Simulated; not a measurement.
# YP in the WC-type structure

Computed with an electronic-structure code (plane waves, PAW, 420 eV cutoff): PBE, scalar-relativistic, no spin polarisation, 10×10×10 k-mesh, Gaussian smearing of 0.05 eV. The datasets are the program's generated set soft_2.

```xyz
2
Lattice="3.9083 0.0000 0.0000 -1.9542 3.3847 0.0000 0.0000 0.0000 3.5612" Properties=species:S:1:pos:R:3 pbc="T T T"
Y     0.0000    0.0000    0.0000
P     1.9542    1.1282    1.7806
```

This is a trial structure; measured cells of the compound in the Crystallography Open Database are in space group Fm-3m (rock salt).

The geometry was relaxed with PBE and stays fixed; the gap of the first row includes a band path, the others are on their meshes. A negative pressure means that the level wants a smaller cell.

```tsv
level	k-mesh	gap (eV)	P (GPa)	rough cost (core-min)
PBE	10×10×10	metal	0.0	–
PBEsol	10×10×10	metal	-2.8	0.09
PBE with spin–orbit coupling	10×10×10	metal	0.0	0.5
```

What do the gap and the pressure become under LDA (10×10×10)?

Gap zero (metallic), pressure -4.7 GPa; cost roughly 5 core-seconds.

What do the gap and the pressure become under r²SCAN (10×10×10, 500 eV)?

Gap zero (metallic), pressure 0.3 GPa; cost about 15 core-seconds.

**Reading the ladder.**

To first order a pressure P at this geometry moves the equilibrium volume by ΔV/V ≈ P/B0, with B0 = 79 GPa from PBE's equation of state: r²SCAN 0.30/79.0 = +0.4 %, about 23.6 Å³/atom; PBEsol −2.77/79.0 = −3.5 %, about 22.7 Å³/atom; LDA −4.70/79.0 = −5.9 %, about 22.2 Å³/atom (from 23.55). These are estimates, not relaxations.

The pressures rise from LDA over PBEsol to PBE. The gradient terms favour an uneven density and so weaken the binding; PBEsol's are smaller than PBE's, and LDA has none.

Pressures are a third of the stress tensor's trace; costs are rough, on shared cores (Arm Neoverse V2).
